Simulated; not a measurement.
Pressure against volume in Mg₂BeS₃

It was reached by relaxing an invented guess, and it needn't be the stable form of this composition.

These are results of an electronic-structure code, DFT PBE, scalar-relativistic, plane waves, PAW, not measurements. Plane waves to 420 eV, a 4×4×4 mesh through Γ for the 12-atom cell and 0.02 eV Gaussian smearing; no spin polarisation.

```cif
data_structure
_symmetry_space_group_name_H-M 'P 1'
_symmetry_Int_Tables_number 1
_cell_length_a 6.6944
_cell_length_b 6.6944
_cell_length_c 6.1337
_cell_angle_alpha 90.000
_cell_angle_beta 90.000
_cell_angle_gamma 59.967
_cell_volume 237.97
loop_
_atom_site_label
_atom_site_type_symbol
_atom_site_fract_x
_atom_site_fract_y
_atom_site_fract_z
_atom_site_occupancy
Mg1 Mg 0.48885 0.83408 0.49836 1
Mg2 Mg 0.51115 0.16592 0.99836 1
Mg3 Mg 0.16592 0.51115 0.49836 1
Mg4 Mg 0.83408 0.48885 0.99836 1
Be1 Be 0.15598 0.84402 0.99547 1
Be2 Be 0.84402 0.15598 0.49547 1
S1 S 0.16611 0.53401 0.09682 1
S2 S 0.46599 0.83389 0.09682 1
S3 S 0.86910 0.13090 0.14618 1
S4 S 0.83389 0.46599 0.59682 1
S5 S 0.53401 0.16611 0.59682 1
S6 S 0.13090 0.86910 0.64618 1
```

The cell was set to several volumes, with shape and atoms relaxed at each where symmetry leaves them free. Pressure is positive in compression, and energies count from the lowest row.

```
row  V (Å³/atom)  P (GPa)  ΔE (meV/atom)  gap on mesh (eV)
  1       17.451    10.58           71.3              3.94
  2       18.046     7.37           38.1              4.06
  3       18.641        ?              ?                 ?
  4       19.236     2.11            3.8              3.89
  5       19.831     0.00            0.0              3.74
  6       20.426    -1.82            3.5              3.60
  7       21.021    -3.39           13.2              3.46
  8       21.814    -5.16           34.5              3.28
```

Problem. Find B = −V·ΔP/ΔV from rows 4 and 6 and from rows 1 and 2, and from the two its slope B′ and its value B0 at zero pressure.

Solution. Rows 4 and 6 give −(19.236 + 20.426)/2 × (-1.82 − (2.11))/(20.426 − 19.236) = 65.5 GPa at a mean pressure of 0.14 GPa. Rows 1 and 2 give −(17.451 + 18.046)/2 × (7.37 − (10.58))/(18.046 − 17.451) = 95.8 GPa at a mean pressure of 8.97 GPa. So B′ = (95.8 − 65.5)/(8.97 − (0.14)) = 3.43 and B0 = 65.5 − 3.43 × (0.14) = 65.0 GPa. A third-order Birch–Murnaghan fit to all the energies gives B0 = 65.2 GPa and B′ = 3.8.

Problem. Estimate the pressure and energy of row 3.

Solution. From row 5, V0 = 19.831 × (1 + (0.00)/65.0) = 19.831 Å³/atom. Murnaghan's form P = (B0/B′)·[(V0/V)^B′ − 1] gives (65.0/3.43) × [(19.831/18.641)^3.43 − 1] = 4.48 GPa; the computed pressure is 4.55 GPa, so the estimate is off by -0.07 GPa. The work of compression from row 4, with the mean of the two pressures, gives ΔE = 3.8 + (4.48 + 2.11)/2 × (19.236 − 18.641)/160.2 × 1000 = 16.0 meV/atom (1 eV/Å³ = 160.2 GPa); the computed value is 16.1 meV/atom.

Problem. Fit the gap against pressure through the other rows and estimate it at the computed pressure of row 3.

Solution. Over the 7 rows the mean pressure is 1.3843 GPa and the mean gap is 3.710 eV. The sums of products of deviations are S_xx = 198.7 and S_xy = 8.659, so the slope is 8.659/198.7 = 0.04358 (r = 0.90, rms misfit 0.11 eV). At 4.55 GPa the line gives 3.710 + (0.04358) × (4.55 − 1.3843) = 3.85 eV. The computed value is 4.03 eV, so the line is off by -0.18 eV, more than the largest miss among the fitted rows (0.17 eV). The rows follow a line poorly: the gap bends, or the lowest transition changes along the series.

Kohn–Sham gaps at this level usually fall short of measured ones. All volumes keep the k mesh of the relaxed cell. A later test with randomly moved atoms came back to the same energy, though modes that don't fit the test's cell weren't probed.

Wall times with 12 atoms in the input, where recorded: PBE cell relaxation (2 runs), 18 to 91 s each; PBE fixed-volume relaxation (7 runs), 70 s to 1.8 min each. They ran on one thread of Intel Xeon Platinum 8259CL (Skylake/Cascade Lake). Launch command: `dft run input.yaml --threads 1 --pin off --max-ram 2560MiB --backend cpu --events-out ev --progress --plain --runs-dir out`. The times give a sense of scale, and aren't a controlled comparison. The hosts were shared, so the times are rough. The program was a development build.
